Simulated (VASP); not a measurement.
A run of VASP 6.6.1 is set up as follows.

The input INCAR:

```
SYSTEM = Hf2O3
ALGO = Fast ; EDIFF = 1E-7
ENCUT = 520 ; GGA = PE
ISIF = 2 ; ISMEAR = 0
LASPH = .True. ; LCHARG = .False.
LREAL = .False. ; LWAVE = .False.
NBANDS = 49 ; NELM = 100
PREC = Accurate ; SIGMA = 0.05
```

Contents of KPOINTS:

```
k-points
0
Gamma
  6 6 6
  0 0 0
```

File POSCAR:

```
Hf2O3
1.0
    5.0237300051      0.0000000000      0.1773519877
    0.0000000000      5.2139129962      0.0000000000
   -0.6621730513      0.0000000000      5.1217152250
Hf O
4 6
Direct
    0.2724140933      0.0399200439      0.2288635647
    0.7277794857      0.5329560644      0.2775072025
    0.7277794857      0.9670439356      0.7775072025
    0.2724140933      0.4600799561      0.7288635647
    0.4550387837      0.7597714755      0.4868946979
    0.5434059052      0.2493406950      0.0166382501
    0.5434059052      0.2506593050      0.5166382501
    0.4550387837      0.7402285245      0.9868946979
    0.9271617321      0.8494929880      0.1433962848
    0.9271617321      0.6505070120      0.6433962848
```

Potentials or basis: VASP PAW PBE potentials, release 64 (Hf_pv, O).

Run with:

```console
$ cat potpaw_PBE.64/Hf_pv/POTCAR potpaw_PBE.64/O/POTCAR > POTCAR
$ mpirun -np 1 vasp_std > vasp.out
```

Q: What does it give for the pressure?

A: -2.5 GPa.

Q: Predict the largest force.

A: 0.172 eV/Å.

Q: Predict the band gap on the k mesh.

A: 0.19 eV, indirect (least direct gap 0.23 eV).

Forces in eV/Å, atoms in the order of the input:
```
Hf   0.106 -0.116  0.005
Hf  -0.125  0.110  0.045
Hf  -0.125 -0.110  0.045
Hf   0.106  0.116  0.005
O    0.042  0.011 -0.014
O   -0.035 -0.004 -0.008
O   -0.035  0.004 -0.008
O    0.042 -0.011 -0.014
O    0.011 -0.009 -0.028
O    0.011  0.009 -0.028
```

Caveat: spin-orbit coupling is left out, which moves the levels of the heavy elements. A k mesh can miss the band edges.

Run time: the PBE single point behind this (10 atoms in its input) took 11 min of wall time on one MPI rank of Intel Xeon Platinum 8259CL (Skylake/Cascade Lake). The host was shared, so the time is rough.
